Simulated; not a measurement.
Relaxing phosphorus (bcc)

Method: DFT, LDA (PW92), plane waves (420 eV) with PAW, scalar-relativistic. (PAW data from PBE, frozen cores regenerated.)

k-point mesh 14×14×14, Fermi-Dirac smearing 0.1 eV, no spin polarisation. Cell and atoms relax.

Starting structure:

```yaml
crystal:
  lattice:
    - [-1.5612668457, 1.5612668457, 1.5612668457]
    - [1.5612668457, -1.5612668457, 1.5612668457]
    - [1.5612668457, 1.5612668457, -1.5612668457]
  atoms:
    - { symbol: P, position: [0.0, 0.0, 0.0] }
hamiltonian:
  xc: lda
  pseudopotentials:
    kind: paw
    paw:
      P: "pseudopotentials/P.paw"
basis:
  ecutwfc: 420
  fft_grid_basis: typed
kpoints:
  mp_grid: { grid: [14, 14, 14], shift: [0, 0, 0] }
magnetization:
  spin_polarized: false
scf:
  occupations: { method: fermi_dirac, width: 0.1 }
relax:
  max_steps: 60
  f_tol: 0.01
  cell: {}
```

Q: The pressure at the start is -10.2 GPa. By how much does the volume change?

A: From 15.22 to 13.59 Å³ per atom, -10.7 %. The final cell has a = 3.007 Å.

Q: How much energy does the relaxation gain?

A: 57.0 meV per atom.

The run behind this took 2.8 s of wall time on 2 threads (processor not recorded). The program was a development build.
